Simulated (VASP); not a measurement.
The system is HoN.

```
Ho N
1.0
     0.00000    2.43500    2.43500
     2.43500    0.00000    2.43500
     2.43500    2.43500    0.00000
Ho N
1 1
Cartesian
  2.4350 2.4350 2.4350
  0.0000 0.0000 0.0000
```

The cell comes from a database or a generator and needn't be the stable form of this composition.

Base run:

| Item | Value |
| --- | --- |
| Program | VASP 6.6.1 |
| Functional | r2SCAN |
| Potentials or basis | VASP PAW PBE potentials, release 64 (Ho, N) |
| Cutoff | 520 eV |
| k mesh | 7 × 7 × 7 |
| Occupations | gaussian, width 0.05 eV |
| Spin | collinear spin, zero start |
| Starting moments | [0.0, -0.0] μB |
| Hubbard terms | Ho f U = 3.0 eV, J = 0.7 eV |

Its results: band gap on the k mesh 0.24 eV, indirect (least direct gap 0.73 eV); pressure -0.6 GPa; net moment -4.00 μB per cell; site moments Ho -3.94; N +0.04 μB.

Problem. The run is repeated on the same cell with these changes: spin from collinear spin, zero start to collinear spin, typed start; moments at the start from [0.0, -0.0] to [4.0, 0.0]. What comes out?

Solution. Band gap on the k mesh none (metal or under the smearing width); pressure 0.3 GPa; net moment 3.98 μB per cell; site moments Ho +3.75; N +0.09 μB.

Caveats: the magnetic or orbital state may not be the lowest; the PAW data sets were made with another functional, which shifts forces and pressure a little; spin-orbit coupling is left out, which moves the levels of the heavy elements; an odd mesh through Γ misses points on the zone boundary, where band edges often lie (some runs).

Time and hardware: of two timed runs behind this (r2SCAN+U single point; inputs of 2 atoms), the shorter took 1.9 min of wall time and the longer 7 min, on one MPI rank of Intel Xeon 6975P-C (Granite Rapids). Launch command: `mpirun -np 1 vasp_std > vasp.out`. The hosts were shared with other jobs, which can slow a run.
